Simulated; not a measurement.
A 10-atom cell of CaTi2PbO6 built on the cubic perovskite structure, 10 atoms and 84 valence electrons in a cell of about 118 Å³, was run 10 times, each time on 4 threads of Arm Neoverse V1, on a shared host.

```
                   run  k mesh  irreducible k  cutoff (eV)  plane waves  bands  SCF iterations  wall time  peak host memory (GiB)
       relaxation, PBE   6×6×4             30          420         2363     52             101       56 s                     0.6
    relaxation, r2SCAN   6×6×4             30          500         3013     52              32       40 s                    0.82
            bands, PBE   6×6×4             30          420         2355     48               6      8.2 s                    0.58
  single point, r2SCAN   6×6×4             30          500         3013     48               8       10 s                    0.78
   single point, HSE06   4×4×2             12          420         2355     48              22       78 s                     1.9
 single point, PBE+SOC   6×6×4             30          420         2355     96              12       58 s                     1.4
field response, r2SCAN   6×6×4             56          500         3013     52              17    2.8 min                     2.6
    relaxation, PBEsol   6×6×4             30          420         2329     52              49       28 s                    0.58
     Γ phonons, PBEsol   6×6×4             76          420         2329     52              17    5.3 min                     2.2
    single point, PBE0   4×4×2             12          420         2355     48              22       66 s                     1.9
```

The slowest run (Γ phonons, PBEsol) took about 40 times as long as the quickest (bands, PBE).

Only the levels marked +SOC include spin-orbit coupling.
